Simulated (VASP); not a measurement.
A run of VASP 6.6.1 is set up as follows.

Contents of INCAR:

```
SYSTEM = GaAs
  PREC = Accurate
  ENCUT = 520
  EDIFF = 1E-6
  ISMEAR = 0
  SIGMA = 0.05
  LREAL = .FALSE.
  LASPH = .TRUE.
  NELM = 80
  ALGO = Fast
  ISIF = 2
  LWAVE = .FALSE.
  LCHARG = .TRUE.
  LDIPOL = .TRUE.
  IDIPOL = 3
  DIPOL = 0.5 0.5 0.500
  GGA = PS
  LVHAR = .TRUE.
  LVACPOTAV = .TRUE.
  KPAR = 4
```

KPOINTS

```
Automatic mesh
0
G
  8 6 1
  0 0 0
```

Contents of POSCAR:

```
GaAs                                    
1.0
    4.0044022200      0.0000000000      0.0000000000
    0.0000000000      5.6630800000      0.0000000000
    0.0000000000      0.0000000000     30.4381388300
  Ga              As            
     6     6
Direct
     0.0000000000000000    0.0566862791517276    0.3504591235988484
     0.5000000000000000    0.4789577850244010    0.3978204607423417
     0.0000000000000000    0.9833179174613472    0.4684860205950108
     0.5000000000000000    0.4833179174613472    0.5315139794049893
     0.0000000000000000    0.9789577850244012    0.6021795392576584
     0.5000000000000000    0.5566862791517275    0.6495408764011517
     0.5000000000000000    0.2648995583791903    0.3269921320793722
     0.0000000000000000    0.7304710928883853    0.4021456046853408
     0.5000000000000000    0.2356673670949487    0.4655361778637780
     0.0000000000000000    0.7356673670949488    0.5344638221362218
     0.5000000000000000    0.2304710928883852    0.5978543953146593
     0.0000000000000000    0.7648995583791903    0.6730078679206276
```

Potentials or basis: VASP PAW PBE potentials, release 64 (Ga_d, As).

Run with:

```sh
$ cat potpaw_PBE.64/Ga_d/POTCAR potpaw_PBE.64/As/POTCAR > POTCAR
$ mpirun -np 4 vasp_std > vasp.out
```

Question: Estimate the ionisation potential of the upper face.

Answer: 4.91 eV.

Question: Predict the band gap on the k mesh.

Answer: 0.83 eV, indirect (least direct gap 0.99 eV).

Question: Predict the largest force.

Answer: 0.020 eV/Å.

Forces in eV/Å, atoms in the order of the input:
```
Ga   0.000 -0.006  0.019
Ga   0.000  0.003 -0.002
Ga   0.000  0.013 -0.001
Ga   0.000  0.013  0.001
Ga   0.000  0.003  0.002
Ga   0.000 -0.006 -0.019
As   0.000 -0.006  0.016
As   0.000  0.007 -0.003
As   0.000 -0.011  0.010
As   0.000 -0.011 -0.010
As   0.000  0.007  0.003
As   0.000 -0.006 -0.016
```

Caveat: the PAW data sets were made with another functional, which shifts forces and pressure a little.

The VASP run behind this took 5.4 min on 4 MPI ranks of AMD EPYC 9R45 (Zen 5). The host was shared with other jobs, which can slow a run.
